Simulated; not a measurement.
The elements of this relaxed trial crystal are hidden behind letters.

```
lattice vectors (Å)
   4.1874   -3.0508    0.0000
   4.1874    3.0508    0.0000
  -3.0568    0.0000    8.0373
fractional positions
X 0.1669 0.3641 0.9919
X 0.6359 0.8331 0.0081
X 0.4661 0.7624 0.2846
X 0.2376 0.5339 0.7154
X 0.7447 0.2553 0.5000
Z 0.0030 0.1453 0.2520
Z 0.8547 0.9970 0.7480
```

Level of theory: DFT PBE, scalar-relativistic, plane waves, PAW. The final run on the 7-atom cell used 420 eV, a Γ-centred 8×8×4 mesh, 0.10 eV smearing and no spin polarisation.

| Quantity | Value |
| --- | --- |
| Space group | C2 (No. 5) |
| Conventional cell | a = 8.375 Å, b = 6.102 Å, c = 8.599 Å, β = 110.8° |
| Volume per atom | 29.34 Å³ |
| Density | 5.44 g/cm³ |
| Energy over the elements | +0.07 eV/atom |
| Gap on the 8×8×4 mesh of the 7-atom cell | 0 eV (a metal) |

Energies are uncorrected and count from the elements' standard states at the same level.

Question: X is a p-block element of period 5 and Z is a p-block element of period 3. Which elements are they?

Answer: X = Sb, Z = S, so the formula is Sb5S2. Density times volume gives a mean mass of 5.44 × 29.34/1.6605 = 96.1 u per atom, and this set has 96.1 u. Sb on a site of symmetry 1 has 1 S at 2.88 Å, 4 Sb at 2.91–3.12 Å and 1 S at 3.18 Å; Sb on a second site of symmetry 1 is surrounded by 1 S at 2.60 Å, 1 Sb at 2.91 Å and 2 Sb at 3.12–3.17 Å; around S lie 2 Sb at 2.60–2.67 Å, 1 Sb at 2.88 Å and 1 Sb at 3.18 Å; 1 more site not described. Other sets within the hints have nearly the same mass, so mass alone doesn't settle it; this one was computed.

Spin–orbit coupling, which can matter for Sb, is left out. An odd number of electrons in the primitive cell allows no gap without spin; a larger cell or a magnetic state could open one. Symmetry constrained the relaxation, so the result can be a saddle point. Another cell of the same search, in R-3m, lies 120 meV/atom lower, so this cell isn't the stable form at this level.

Cost: 3 of the runs behind this (PBE cell relaxation; inputs of 7 atoms) needed 2.4 to 18 min of wall time each, on one thread of Arm Neoverse V1. Launch command: `dft run input.yaml --threads 1 --pin off --max-ram 2560MiB --backend cpu --events-out ev --progress --plain --runs-dir out`. The hosts were shared with other jobs. The program was a development build.
